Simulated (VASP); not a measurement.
GeH: phonons with PBE+TS

Crystal: GeH.

```
CELL_PARAMETERS angstrom
4.06165 0.00000 0.00000
-2.03083 3.51749 0.00000
0.00000 0.00000 4.94785
ATOMIC_POSITIONS crystal
Ge 0.33333 0.66667 0.57379
Ge 0.66667 0.33333 0.42621
H 0.33333 0.66667 0.88602
H 0.66667 0.33333 0.11398
```

Measurements of this composition are mostly on another form, of space group No. 186.

| Quantity | Value |
| --- | --- |
| Program | VASP 6.6.1 |
| Task | phonons |
| Functional | PBE |
| Dispersion | TS |
| Potentials or basis | VASP PAW PBE potentials, release 64 (Ge_d, H) |
| Cutoff | 600 eV |
| k mesh | 9 × 9 × 6 |
| Occupations | gaussian, width 0.05 eV |
| Spin | no spin polarisation |
| Further INCAR settings | ALGO = Normal; EDIFF = 1e-08; IBRION = 6; POTIM = 0.015; NSW = 1 |

```json
{"Relaxed volume": "17.56 Å³/atom", "Relaxed cell": "a = 4.063 Å, b = 4.063 Å, c = 4.914 Å, α = 90.00°, β = 90.00°, γ = 120.00°", "Space group after relaxing (to 0.05 Å)": "P-3m1 (No. 164)", "Hirshfeld charges": "Ge +0.06; H -0.06 e", "Highest phonon frequency at Γ, LO-TO splitting left out": "2043 cm⁻¹", "Dispersion energy per atom": "-0.131 eV"}
```

The path:
| step | energy change (eV) | largest force (eV/Å) | pressure (GPa) | volume (Å³) |
| --- | --- | --- | --- | --- |
| 1 | 0.0000 | 0.0119 | 0.01 | 70.69 |
| 2 | 0.0000 | 0.0120 | -0.01 | 70.70 |
| 3 | -0.0001 | 0.0130 | -0.05 | 70.71 |
| 4 | -0.0001 | 0.0108 | -0.06 | 70.70 |
| 5 | -0.0002 | 0.0039 | -0.07 | 70.67 |
| 6 | -0.0003 | 0.0168 | -0.09 | 70.60 |
| 7 | -0.0003 | 0.0165 | -0.08 | 70.59 |
| 8 | -0.0003 | 0.0155 | -0.07 | 70.54 |
| 9 | -0.0004 | 0.0133 | -0.05 | 70.45 |
| 10 | -0.0005 | 0.0090 | -0.01 | 70.28 |
| 11 | -0.0005 | 0.0095 | 0.01 | 70.21 |
| 12 | -0.0006 | 0.0122 | 0.02 | 70.21 |
| 13 | -0.0006 | 0.0206 | 0.03 | 70.21 |
| 14 | -0.0006 | 0.0102 | 0.01 | 70.22 |
| 15 | -0.0006 | 0.0085 | 0.01 | 70.23 |
| 16 | -0.0006 | 0.0050 | 0.00 | 70.23 |
| 17 | -0.0006 | 0.0019 | -0.02 | 70.24 |
| 18 | -0.0006 | 0.0009 | 0.00 | 70.24 |
| 19 | -0.0006 | 0.0005 | -0.01 | 70.24 |

Final structure:
```xyz
4
Lattice="4.0626 0.0000 0.0000 -2.0313 3.5184 0.0000 0.0000 0.0000 4.9137" Properties=species:S:1:pos:R:3 pbc="T T T"
Ge    0.0000    2.3456    2.8225
Ge    2.0313    1.1728    2.0912
H     0.0000    2.3456    4.3676
H     2.0313    1.1728    0.5461
```

Phonon frequencies in cm⁻¹ (negative: imaginary):
| q point | frequencies |
| --- | --- |
| (0.000, 0.000, 0.000) | 0 0 0 224 287 287 450 450 669 669 2028 2043 |

It took 12 min on 1 thread of Intel(R) Xeon(R) 6975P-C (Granite Rapids) (shared host), peak memory 0.67 GiB.
